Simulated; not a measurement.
Computed with an electronic-structure code, DFT PBE, scalar-relativistic, plane waves, PAW. Settings: cutoff 420 eV, Γ-centred meshes spaced at most about 0.3 Å⁻¹, and about 0.25 Å⁻¹ or finer for metals (2π included), Gaussian smearing. Collinear spin in cells that started with moments and kept them past the coarse steps, no spin elsewhere.

These are static total energies at zero pressure.

Two forms of YNbTl were relaxed alike.

A. (site moments Y -0.2; Nb -0.8 μB)

```
Y Nb Tl
1.0
     5.09724    0.00000    0.00000
    -2.54862    4.41434    0.00000
     0.00000    0.00000    3.27556
Y Nb Tl
1 1 1
Direct
  0.00000 0.00000 0.00000
  0.66667 0.33333 0.50000
  0.33333 0.66667 0.50000
```

B. (no spin)

```
Y Nb Tl
1.0
     5.21451    0.00000    0.00000
    -2.60726    4.51590    0.00000
     0.00000    0.00000    5.99554
Y Nb Tl
2 2 2
Cartesian
  0.0000 3.0106 1.4989
  2.6073 1.5053 4.4967
  0.0000 0.0000 0.0000
  0.0000 0.0000 2.9978
  0.0000 3.0106 4.4967
  2.6073 1.5053 1.4989
```

Problem. Which is lower in energy, and by how much?

Solution. B is lower, by 174 meV/atom. A has space group P-6m2 (No. 187), 24.6 Å³/atom and no gap on its mesh; B has space group P6_3/mmc (No. 194), 23.5 Å³/atom and no gap. Counting all near atoms (those within 1.25 times the shortest distance at each site; a plus sign parts nearer from farther groups), A has Y 14, Nb 3+8, Tl 3+8 and B has Y 5+6, Nb 2+12, Tl 5+6. Their magnetic states differ too. The denser one is the lower, and pressure would at first widen the difference. Even the lower one lies +0.14 eV/atom against the reference forms of the elements (uncorrected), so neither is stable at this level. In A, around Y lie 2 Y at 3.28 Å, 6 Nb at 3.37 Å and 6 Tl at 3.37 Å; Nb has 3 Tl at 2.94 Å, 2 Nb at 3.28 Å and 6 Y at 3.37 Å; around Tl lie 3 Nb at 2.94 Å, 2 Tl at 3.28 Å and 6 Y at 3.37 Å. In B, Y is surrounded by 5 Tl at 3.00–3.01 Å and 6 Nb at 3.36 Å; around Nb lie 2 Nb at 3.00 Å, 6 Tl at 3.36 Å and 6 Y at 3.36 Å; Tl has 5 Y at 3.00–3.01 Å and 6 Nb at 3.36 Å. Both come from invented guesses. A third cell relaxed alike, in P4/nmm, lies 213 meV/atom below the lower of the two.

These runs have no spin–orbit coupling, which can matter for Tl. The magnetic state reached may not be the lowest. Cells relaxed within their symmetry can be saddle points. Some structure types and database cells were kept out of the candidates from the start, so a known form may be missing.

Cost: 3 of the runs behind this (PBE cell relaxation; inputs of 3 to 6 atoms) took 94 s to 7 min of wall time each, on one thread of Arm Neoverse V2. Launch command: `dft run input.yaml --threads 1 --pin off --max-ram 2560MiB --backend cpu --events-out ev --progress --plain --runs-dir out`. The hosts were shared, so the times are rough. The program was a development build.
